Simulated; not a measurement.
Theory: DFT PBE, scalar-relativistic, plane waves, PAW. Settings: cutoff 420 eV, Γ-centred meshes spaced at most about 0.3 Å⁻¹, and about 0.25 Å⁻¹ or finer for metals (2π included), Gaussian smearing. No spin polarisation.

All energies are static (0 K, no zero-point motion).

Question: Which of these relaxed structures of La3HfO is the lowest in energy?
A.

Space group P6/mmm (No. 191). a = 6.648 Å, b = 6.648 Å, c = 3.936 Å, α = 90.00°, β = 90.00°, γ = 120.00°
```json
{"atom": "La", "site": "3f", "symmetry": "mmm", "x": "0.5000", "y": "0.0000", "z": "0.0000"}
{"atom": "Hf", "site": "1b", "symmetry": "6/mmm", "x": "0.0000", "y": "0.0000", "z": "0.5000"}
{"atom": "O", "site": "1a", "symmetry": "6/mmm", "x": "0.0000", "y": "0.0000", "z": "0.0000"}
```

B.

Space group Pm-3m (No. 221). a = 5.079 Å, b = 5.079 Å, c = 5.079 Å, α = 90.00°, β = 90.00°, γ = 90.00°
```tsv
atom	site	symmetry	x	y	z
La	3c	4/mm.m	0.5000	0.5000	0.0000
Hf	1a	m-3m	0.0000	0.0000	0.0000
O	1b	m-3m	0.5000	0.5000	0.5000
```

C.

Space group Amm2 (No. 38). a = 3.426 Å, b = 9.344 Å, c = 9.089 Å, α = 90.00°, β = 90.00°, γ = 90.00°
```csv
atom,site,symmetry,x,y,z
La,4e,m..,0.5000,0.6755,0.4415
La,2a,mm2,0.0000,0.0000,0.5947
Hf,2b,mm2,0.5000,0.0000,0.2755
O,2a,mm2,0.0000,0.0000,0.8538
```

Answer: B. The next of these, C, lies 0.34 eV/atom higher. Forms: B antiperovskite type, Pm-3m; C Amm2; A P6/mmm. Counting Hf or La atoms around O (for each partner element, those within 1.25 times its shortest distance or 1.15 times the sum of covalent radii, where it is the nearest in units of that sum or under 1.3; a plus sign parts groups by distance over the sum of covalent radii): B has O 6; C has O 5; A has O 2+6. All come from invented guesses.

These runs have no spin–orbit coupling, which can matter for Hf. A magnetic state wasn't ruled out in cells without spin, among them Pm-3m, Amm2, P6/mmm. Cells relaxed within their symmetry can be saddle points. Some types were kept out of the candidates beforehand, so the set may lack a known form.
